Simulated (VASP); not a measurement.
**VASP inputs for CsI (strained rocksalt)**

INCAR

```
ISIF = 2
SIGMA = 0.02
LCHARG = .FALSE.
EDIFF = 1E-7
NSW = 0
PREC = Accurate
IBRION = -1
GGA = PE
ENCUT = 520
NBANDS = 15
LREAL = .FALSE.
ISMEAR = -1
NELM = 120
LASPH = .TRUE.
LWAVE = .FALSE.
```

KPOINTS

```
KPOINTS created by Atomic Simulation Environment
0
Gamma
6 6 6
0 0 0
```

KPOINTS_OPT

```
special points
6
Reciprocal
0.0000000000 0.0000000000 0.0000000000 1
0.5000000000 0.0000000000 0.5000000000 1
0.6250000000 0.2500000000 0.6250000000 1
0.3750000000 0.3750000000 0.7500000000 1
0.5000000000 0.5000000000 0.5000000000 1
0.5000000000 0.2500000000 0.7500000000 1
```

POSCAR

```
Cs I
 1.0000000000000000
     0.0000000000000000    3.9126768555000000    3.9126768555000000
     3.9126768555000000    0.0000000000000000    3.9126768555000000
     3.9126768555000000    3.9126768555000000    0.0000000000000000
 Cs  I
   1   1
Cartesian
  0.0000000000000000  0.0000000000000000  0.0000000000000000
  3.9126768555000000  3.9126768555000000  3.9126768555000000
```

VASP ran with the recommended PBE PAW datasets (16 valence electrons in the cell).

Question: What does this run give?

Answer: gap between bands v and c 3.88 eV; least direct gap 3.88 eV; pressure 0.1 GPa.

Band v is the last that the valence electrons fill when counted band by band, and c is the next. Levels in eV from the top of v:

```csv
point,v−1,v,c,c+1
Γ,0.00,0.00,3.88,5.67
X,-0.10,-0.10,4.49,5.85
K,-0.26,-0.21,5.10,6.69
L,-0.32,-0.32,5.85,6.32
W,-0.22,-0.22,5.70,5.70
```

Timing: the PBE single point behind this (2 atoms in its input) took 36 s of wall time on one MPI rank of Intel Xeon Platinum 8488C. Command: `mpirun -np 1 vasp_std`. The host was shared with other jobs.
